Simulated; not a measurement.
Polymorphs of Ga2SnSe2

Computed with an electronic-structure code, DFT PBE, scalar-relativistic, plane waves, PAW. All cells share a 420 eV cutoff and Γ-centred k meshes spaced at most about 0.3 Å⁻¹ (about 0.25 or finer for metals, 2π included). No spin polarisation.

Energies over the elements count from the elements' standard structures at the same level, with no fitted energy shifts. The references include grey tin.

These are static total energies at zero pressure. Larger cells and other orderings weren't all tried, so the list isn't exhaustive. No dispersion correction is applied, so the spacing and binding between layers, chains or molecules are poorly described (P-3m1 at 26.1 Å³/atom, P-3m1 at 27.1 Å³/atom), and this can change margins and order among such cells. The reference form of Se is held partly by dispersion forces, which this level lacks.

Invented guesses were relaxed alike, and ends that match in structure were merged. ΔE counts from the first row. Coordination counts Se atoms around Ga and Sn (those within 1.25 times the shortest such distance or 1.15 times the sum of covalent radii, 1.27 where that leaves under three; a plus sign parts nearer from farther groups; the shortest distance is added where it exceeds 1.18 times the sum of covalent radii). The ends were matched against large subsets of the Crystallography Open Database and the Materials Project, so a missing match doesn't prove that a structure is unreported.

```csv
#,reached from,type and space group,atoms,Å³/atom,coordination,ΔE (meV/atom),gap on mesh (eV),in databases
1,Y2SeO2 type (P-3m1),P-3m1 (No. 164),5,26.1,"Ga 3, Sn 6 from 4.1 Å",0,0.00,no match
2,random cell,P-3m1 (No. 164),5,27.1,"Ga 3, Sn 2 from 3.5 Å",21,0.00,no match
3,NdGe2Ru2 type (I4/mmm),I4/mmm (No. 139),5,23.2,"Ga 4, Sn 8 from 3.4 Å",130,0.00,no match
4,CeP2Ru2 type (I4/mmm),I4/mmm (No. 139),5,23.7,"Ga 4 from 3.0 Å, Sn 8 from 3.2 Å",189,0.00,no match
5,random cell,P4/mmm (No. 123),5,24.9,"Ga 4, Sn 8 from 3.9 Å",262,0.00,no match
6,random cell,P6mm (No. 183),5,30.7,"Ga 3 from 3.1 Å, Sn 1+1",459,0.00,no match
```

The lowest: Space group P-3m1 (No. 164), trigonal, a = 3.737 Å, c = 10.782 Å. Around Ga lie 3 Se at 2.50 Å and 3 Sn at 3.11 Å; Sn is surrounded by 6 Ga at 3.11 Å; around Se lie 3 Ga at 2.50 Å. Its energy over the elements is −0.28 eV/atom. It lies below the elements, which doesn't yet make it stable against other compounds or structures. An observed structure of this formula, if there is one, may be missing.

```cif
data_structure
_symmetry_space_group_name_H-M 'P 1'
_symmetry_Int_Tables_number 1
_cell_length_a 3.7373
_cell_length_b 3.7373
_cell_length_c 10.7819
_cell_angle_alpha 90.000
_cell_angle_beta 90.000
_cell_angle_gamma 120.000
_cell_volume 130.42
loop_
_atom_site_label
_atom_site_type_symbol
_atom_site_fract_x
_atom_site_fract_y
_atom_site_fract_z
_atom_site_occupancy
Ga1 Ga 0.33333 0.66667 0.20815 1
Ga2 Ga 0.66667 0.33333 0.79185 1
Sn1 Sn 0.00000 0.00000 0.00000 1
Se1 Se 0.33333 0.66667 0.67434 1
Se2 Se 0.66667 0.33333 0.32566 1
```

The second: Space group P-3m1 (No. 164), trigonal, a = 3.758 Å, c = 11.073 Å. Ga has 3 Se at 2.53 Å and 3 Sn at 3.13 Å; around Sn lie 6 Ga at 3.13 Å, 2 Se at 3.54 Å and 6 Sn at 3.76 Å; Se has 3 Ga at 2.53 Å and 1 Sn at 3.54 Å. Counting Se atoms around Ga and Sn, the first has Ga 3, Sn 6 from 4.1 Å and the second has Ga 3, Sn 2 from 3.5 Å. Cells relaxed within their symmetry can be saddle points. Some types were kept out of the candidates beforehand, so the set may lack a known form.
